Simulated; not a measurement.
input.yaml

```yaml
crystal:
  lattice:
    - [2.3510336359, 0.0, 0.0]
    - [0.0, 2.3510336359, 0.0]
    - [0.0, 0.0, 2.3510336359]
  atoms:
    - { symbol: Co, position: [0.0, 0.0, 0.0] }
hamiltonian:
  xc: blyp
  pseudopotentials:
    kind: paw
    paw:
      Co: "pseudopotentials/Co.paw"
basis:
  ecutwfc: 420
  fft_grid_basis: typed
kpoints:
  mp_grid: { grid: [15, 15, 15], shift: [0, 0, 0] }
magnetization:
  spin_polarized: false
scf:
  occupations: { method: fermi_dirac, width: 0.1 }
  lower_state_search: "off"
output:
  stress: true
```

Terminal output

```
Engine: dft, aarch64-unknown-linux-gnu
Pseudopotentials: kind: paw
Pseudopotential: Co, paw, valence charge 17, recommended cutoff 420 eV (normal) 
Functional definition: BLYP
  parameter beta = 0.0042
  parameter a = 0.04918
  parameter b = 0.132
  parameter c = 0.2533
  parameter d = 0.349
  exchange = b88_x(beta = beta)
  correlation = lyp_c(a = a, b = b, c = c, d = d)
Crystal: 1 atoms, lattice volume = 12.995 Å³
Basis set: ecut = 420 eV, 251 PW (Γ), exchange–correlation on 32×32×32 points (8 copies of the dense FFT grid, shifted against one another)
Bands: 13, of which v1, the nominal top of the filled ones, is band 9 counted from 1 (8 counted from 0)
Symmetry: 48 space group operations
Space group: Pm-3m (ITA 221), of the structure as read, at distance tolerance 2.4e-5 Å
k-points: 120 of 3375
Non-local potential: Co, projectors of the file, l = 0: 3, l = 1: 2, l = 2: 3, l = 3: 1
PAW form: soft (Blöchl's): semilocal exchange-correlation on the pseudo side does not see the compensation charge
PAW frozen core: Co, regenerated for the run's functional, and the local potential with it (the file was generated under x = pbe(κ = 0.804, μ = 0.2195149727645171), c = pbe(β = 0.06672455060314922))
PAW one-centre angular grid: Co, 590 points (default); XC on 64 Gauss nodes
Initial density: superposition of atomic densities (neutral atoms: chi_scale 0, normalization atom), corrected by the library's trained network
Initial wavefunctions: pseudopotential atomic-orbital guess
Functional: x = b88, c = lyp
SCF iter   1: F=—  HF=-5133.426043 eV  |F-HF|=—  |Δ(HF+E_count)|=         —  Δρ=2.62e-2  dr2=6.06e-2  ethr=1.77e-3  ⟨swp⟩=5.4  Hψ=7993  notcnv=0
SCF iter   2: F=—  HF=-5133.420541 eV  |F-HF|=—  |Δ(HF+E_count)|=   5.50e-3  Δρ=1.57e-2  dr2=2.45e-2  ethr=3.56e-4  ⟨swp⟩=1.1  Hψ=2535  notcnv=0
SCF iter   3: F=—  HF=-5133.416626 eV  |F-HF|=—  |Δ(HF+E_count)|=   3.92e-3  Δρ=2.10e-3  dr2=3.77e-4  ethr=1.44e-4  ⟨swp⟩=1.1  Hψ=1574  notcnv=0
SCF iter   4: F=—  HF=-5133.416616 eV  |F-HF|=—  |Δ(HF+E_count)|=   9.72e-6  Δρ=4.67e-4  dr2=9.83e-6  ethr=2.22e-6  ⟨swp⟩=2.5  Hψ=2348  notcnv=0
SCF iter   5: F=—  HF=-5133.416612 eV  |F-HF|=—  |Δ(HF+E_count)|=   4.42e-6  Δρ=6.68e-5  dr2=3.52e-7  ethr=5.78e-8  ⟨swp⟩=2.6  Hψ=2348  notcnv=0
SCF iter   6: F=-5133.416612 eV  HF=-5133.416612 eV  |F-HF|=2.67e-9  |Δ(HF+E_count)|=   3.95e-8  Δρ=1.05e-5  dr2=8.08e-9  ethr=5.88e-10  ⟨swp⟩=4.1  Hψ=5063  notcnv=0
SCF 1 converged in 6 iterations: F = -5133.416612 eV  dr2 = 8.08e-9
SCF converged after 6 iterations
Free energy (F): -5133.416612 eV
Harris-Foulkes:  -5133.416612 eV  (|F-HF|=2.67e-9)
Internal energy: -5133.311575 eV  (E = F + TS)
E sigma→0 (E₀):  -5133.364093 eV
Entropy (-TS):   -0.105037 eV (-105.037 meV/atom)
Fermi energy:    15.267610 eV
--- Per-component energies (eV) ---
  E_band       = -293.714711
  E_kinetic    = 454.319752
  E_local      = -3186.469683  (includes V_loc(G=0)·N_el)
  E_nonlocal   = 456.487321
  E_hartree    = 1338.388338
  E_xc         = -156.416263
  E_vxc        = -201.023893  (∫ρ·V_xc dr)
  E_paw        = -1528.518554  (= ΣΔE_a)
  E_vpaw       = -493.798636  (= ΣTr[D̂ρ^β])
  E_aug_tail   = 0.000071  (compensation charges beyond the density's cutoff)
  E_ewald      = -2511.109648
  E_core_change = 0.007090  (= ΣΔE_core)
  E_smearing   = -0.105037  (= −TS)
  E_closure    = 0.000000  (closes the sum)
  Σ components = -5133.416612   (vs F -5133.416612, Δ=0.00e0)
--- Stress (GPa, compression-positive) ---
       -5.568495       0.000000       0.000000
        0.000000      -5.568495       0.000000
        0.000000       0.000000      -5.568495
  P = ⅓ Tr σ = -5.5685 GPa (-55.685 kbar)
```

Time and hardware: the BLYP equation of state behind this needed 0.72 s of wall time on 2 threads (processor not recorded). The program was a development build.
